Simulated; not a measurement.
Theory: DFT PBE, scalar-relativistic, plane waves, PAW, and for the lanthanide a 4f-in-core norm-conserving potential. Settings: cutoff 690 eV, Γ-centred meshes spaced at most about 0.3 Å⁻¹, and about 0.25 Å⁻¹ or finer for metals (2π included), Gaussian smearing. No spin polarisation.

All energies are static (0 K, no zero-point motion).

Two relaxed structures of HoAlTe3:

A.

```xyz
5
Lattice="6.3089 0.0000 0.0000 -3.1545 5.4637 0.0000 0.0000 0.0000 5.4740" Properties=species:S:1:pos:R:3 pbc="T T T"
Ho    0.0000    0.0000    0.0000
Al    0.0000    0.0000    2.7370
Te    3.1545    0.0000    2.7370
Te   -1.5772    2.7318    2.7370
Te    1.5772    2.7318    2.7370
```

B.

```xyz
5
Lattice="5.3151 0.0000 0.0000 0.0000 5.3151 0.0000 0.0000 0.0000 5.3151" Properties=species:S:1:pos:R:3 pbc="T T T"
Ho    0.0000    0.0000    0.0000
Al    2.6576    2.6576    2.6576
Te    2.6576    2.6576    0.0000
Te    0.0000    2.6576    2.6576
Te    2.6576    0.0000    2.6576
```

Question: Which is lower in energy, and by how much?

Answer: B is lower, by 0.60 eV/atom. A has space group P6/mmm (No. 191), 37.7 Å³/atom and no gap on its mesh; B has the cubic perovskite type, space group Pm-3m (No. 221), 30.0 Å³/atom and no gap. Counting Te atoms around Al and Ho (those within 1.25 times the shortest such distance or 1.15 times the sum of covalent radii, 1.27 where that leaves under three; the shortest distance is added where it exceeds 1.18 times the sum of covalent radii), A has Ho 12 from 4.2 Å, Al 6 from 3.2 Å and B has Ho 12, Al 6. The denser one is the lower, and pressure would at first widen the difference. Both come from invented guesses. The lowest form computed isn't among them: it has space group Amm2 (No. 38), 39.0 Å³/atom and lies 197 meV/atom below the best shown.

These runs have no spin–orbit coupling, which can matter for Te. Cells relaxed within their symmetry can be saddle points. Some types were kept out of the candidates beforehand, so the set may lack a known form.

The lanthanide is trivalent by construction, without f bands, f moments or other valences.
